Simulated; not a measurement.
Notes on Rb$_{2}$TiCl$_{6}$

```xyz
9
Lattice="0.0188 4.9797 4.9731 4.9667 0.0161 4.9758 4.9649 4.9805 0.0179" Properties=species:S:1:pos:R:3 pbc="T T T"
Ti    5.0924    9.7702    5.0864
Rb    2.3845    2.4234    2.5757
Rb    7.4743    7.4748    7.4816
Cl    2.1555    4.9010    4.7457
Cl    4.9369    2.0030    4.9771
Cl    7.7860    4.7811    5.0116
Cl    5.1989    7.5921    5.0123
Cl    4.8553    4.8080    2.2070
Cl    5.1560    5.2738    7.4919
```

Level: a composed functional ({exchange: r2scan, correlation: pbe}), with U_eff = 4.62 eV on Ti d (all-electron-ortho-atomic projectors), no spin polarisation; 500 eV; 3×3×3 Γ-centred mesh; fermi-dirac occupations (width 0.0345 eV); the program, fixed geometry.

What do density and ELF say about some of the short contacts?

Ti–Cl at 2.06 Å: least valence density 0.93 e/Å³ and ELF 0.38 there. Cl–Cl at 2.99 Å: least valence density 0.17 e/Å³ and ELF 0.09 there, a closed-shell (ionic or weak) contact. Rb–Cl at 3.20 Å: least valence density 0.09 e/Å³ and ELF 0.04 there, a closed-shell (ionic or weak) contact. Both are smooth PAW fields, read partly inside the augmentation spheres.

Which orbitals make up the band edges?

Within 0.7 eV of the edges, the states project mainly on Cl p (98 %) below the gap and on Ti d (81 %) and Cl p (14 %) above it.

What does the stress say?

The pressure is 8.9 GPa (compression positive), so with the atoms held at these fractions the cell would first expand; the forces are large, so a full relaxation may end otherwise. The principal stresses 6.5, 9.3, 10.7 GPa differ, so its shape would change too.

Which atom feels the largest force, and which way?

The largest is on Cl4: 5.75 eV/Å, components (5.75, 0.24, -0.02). It makes 171° with the line to a nearest neighbour, Ti1 at 2.06 Å, pointing away from it.

Metal or insulator? Give the gap.

The gap on the k mesh is 3.29 eV; the mesh may miss the band edges, so the true gap of this level can be smaller.

Origin: a strained cell with displaced atoms, so it need not be a known compound. Caveats: an odd or shifted mesh can miss the band edges, so this level's true gap may be smaller; a Hubbard term without moments, so a magnetic state may lie lower; atoms or cell far from equilibrium.

Cost: the run behind this (9 atoms in its input) took 2.8 min (wall time) on one thread (processor not recorded). The program was a development build.
